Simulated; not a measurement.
Phonon spectrum of InGa₃N₄

Computed with an electronic-structure code, DFT PBE, scalar-relativistic, plane waves, PAW. Cutoff 420 eV, 8×8×4 k-points (Γ-centred), fixed occupations. No spin polarisation. Phonons by linear response, acoustic sum rule imposed.

Relaxed structure:
```yaml
crystal:
  lattice:
    - [3.29417, 0.00000, 0.00000]
    - [0.00000, 3.29417, 0.00000]
    - [0.00000, 0.00000, 9.39765]
  atoms:
    - { symbol: In, position: [0.00000, 0.00000, 0.00000] }
    - { symbol: Ga, position: [0.50000, 0.50000, 0.26405] }
    - { symbol: Ga, position: [0.00000, 0.00000, 0.50000] }
    - { symbol: Ga, position: [0.50000, 0.50000, 0.73595] }
    - { symbol: N, position: [0.50000, 0.00000, 0.14742] }
    - { symbol: N, position: [0.00000, 0.50000, 0.38215] }
    - { symbol: N, position: [0.50000, 0.00000, 0.61785] }
    - { symbol: N, position: [0.00000, 0.50000, 0.85258] }
```

It was reached by relaxing an invented guess, and it needn't be the stable form of this composition. The q mesh is coarse, so values between its points are rough.

Force constants from linear response on a 2×2×1 q mesh.

Path: Γ–X–M–Γ–Z–R–A–Z | X–R | M–A. Only the points of the 2×2×1 mesh were computed; the rest is interpolation, which is rough on so few points. On the mesh no mode is imaginary. Distance along the path (Å⁻¹), then the branches (cm⁻¹, negative for imaginary):
```
0.000  0 0 0 106 107 136 136 175 175 190 215 304 482 498 508 511 528 531 559 559 618 640 642 644
0.238  38 49 82 106 119 134 135 173 184 210 228 298 483 500 510 517 529 529 556 562 615 629 640 648
0.477  68 96 107 120 128 133 156 167 208 248 261 284 486 506 510 521 526 533 549 571 606 618 634 649
0.715  81 110 118 123 132 147 157 197 224 256 290 293 489 502 514 516 525 539 546 577 602 615 633 644
0.954  83 108 123 123 140 145 178 188 232 255 300 304 490 500 511 515 528 531 564 566 605 614 636 638
1.192  102 113 128 147 157 162 176 186 236 261 296 299 501 511 516 520 536 538 563 563 603 611 633 634
1.431  121 133 141 162 170 188 194 201 245 275 288 291 523 530 534 534 552 555 559 561 601 603 625 628
1.669  128 149 149 176 179 186 210 220 254 267 302 303 542 543 544 549 554 556 564 575 595 607 619 627
1.907  130 152 152 181 189 192 209 209 262 262 312 312 545 547 551 551 558 561 561 577 594 610 619 628
2.244  120 142 145 166 175 193 211 226 254 259 289 298 534 536 542 546 555 557 563 576 593 608 611 630
2.582  90 111 112 131 176 178 208 211 222 243 256 277 509 516 522 535 541 549 558 575 597 603 618 639
2.919  45 72 97 113 117 137 161 177 195 216 234 292 488 507 510 523 525 535 557 563 611 622 635 647
3.256  0 0 0 106 107 136 136 175 175 190 215 304 482 498 508 511 528 531 559 559 618 640 642 644
3.298  9 9 14 106 106 137 137 175 175 186 218 304 482 482 511 511 532 532 559 559 619 640 644 648
3.381  27 27 41 100 100 139 139 167 175 175 234 301 483 483 508 508 534 534 558 558 620 637 646 648
3.465  44 44 67 90 90 141 141 144 175 175 250 295 485 485 503 503 537 537 558 558 622 633 647 649
3.549  59 59 79 79 93 121 142 142 175 175 262 288 487 487 500 500 538 538 557 557 626 630 647 649
3.710  62 64 70 77 114 122 142 150 174 178 263 286 488 489 499 503 538 538 556 558 626 627 645 650
3.948  55 70 73 87 140 154 170 176 192 194 266 282 488 498 501 517 532 539 552 561 617 619 638 651
4.186  79 79 101 107 136 162 170 189 230 233 279 286 488 502 512 518 526 543 550 556 612 616 632 649
4.425  82 114 123 136 136 150 158 171 248 265 292 295 490 501 519 521 526 534 549 554 610 620 633 642
4.663  88 121 130 135 150 152 160 162 249 270 293 295 493 503 521 521 531 532 549 554 610 619 636 637
4.902  114 119 136 149 168 182 185 189 243 272 288 289 513 520 530 531 542 544 553 559 604 610 630 630
5.140  122 140 143 164 179 200 205 210 250 273 292 294 534 537 540 546 554 555 563 564 602 604 621 626
5.378  130 154 155 182 186 189 202 204 268 271 306 306 542 551 552 552 556 560 562 563 602 610 618 626
5.666  128 151 155 180 180 194 202 209 268 268 303 305 541 550 550 552 553 559 564 565 601 610 617 626
6.003  108 130 139 148 167 184 222 225 247 248 268 283 522 526 538 540 542 548 565 580 592 602 614 634
6.341  64 78 117 140 140 165 188 197 198 215 261 277 499 504 520 523 535 542 550 570 606 612 628 645
6.678  55 58 80 84 122 125 150 150 175 180 263 285 488 491 502 505 536 538 556 558 625 625 643 650
6.846  83 108 123 123 140 145 178 188 232 255 300 304 490 500 511 515 528 531 564 566 605 614 636 638
6.930  83 110 124 125 140 145 176 184 235 257 299 303 490 500 512 516 528 531 562 563 606 615 636 638
7.014  83 115 124 130 140 145 169 175 242 262 297 301 490 500 515 517 528 531 558 558 608 617 636 638
7.097  83 121 124 137 139 145 162 165 248 267 295 298 490 500 519 519 528 531 552 555 610 619 637 638
7.181  83 124 124 139 142 145 159 160 250 270 294 296 490 500 520 521 528 531 549 553 611 620 637 638
7.223  130 152 152 181 189 192 209 209 262 262 312 312 546 547 551 551 558 561 561 577 594 610 619 628
7.306  130 153 153 182 189 191 206 206 265 265 311 311 546 547 551 551 559 560 560 572 597 610 618 628
7.390  131 155 155 184 189 190 203 203 268 268 309 309 545 550 552 552 560 560 560 567 600 611 618 627
7.473  131 157 157 185 188 188 200 200 270 270 308 308 544 552 552 554 560 560 561 561 602 611 618 627
```

Cost: the PBE phonon run behind this took 6.7 min of wall time on 4 threads of Intel Xeon 6975P-C (Granite Rapids), with a peak memory of 2.9 GiB. Launch command: `dft run input.yaml --threads 4 --pin off --max-ram 8192MiB --backend cpu --events-out ev --progress --plain --runs-dir out`. The host was shared, and the program was a development build.
